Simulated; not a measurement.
Crystal: TiAs.

```
Ti As
1.0
     3.58633    0.00000    0.00000
     0.00000    3.58633    0.00000
     0.00000    0.00000    2.80932
Ti As
1 1
Cartesian
  0.0000 0.0000 0.0000
  1.7932 1.7932 0.0000
```

The cell was built by a generator and needn't be a form met in nature.

Program: an electronic-structure code. Alike in all runs: potentials or basis built-in PAW; no spin polarisation; cell as given; k mesh 4 × 4 × 5; smearing fermi-dirac 0.05 eV; the mesh is coarse, so values aren't converged.

Order these runs on this cell by their pressure, lowest first.
A. level B3LYP; cutoff (eV) 420
B. level HSE03; cutoff (eV) 420; points for each segment of the path 4
C. level HF; cutoff (eV) 420
D. level r2SCAN50; cutoff (eV) 500

D (0.8 GPa), B (3.8 GPa), A (8.1 GPa), C (11.9 GPa).

Caveats: all runs use coarse meshes; the PAW data sets come from PBE, with cores solved anew for the run's functional, which leaves a small shift of forces and pressure; the thresholds are loose for stress.

Cost: 4 timed runs behind this (inputs of 2 atoms) needed 10 to 31 s of wall time each, on one NVIDIA H100 GPU, with 2 threads of AMD EPYC 7R13 (Zen 3). The hosts were shared with other jobs. The program was a development build.
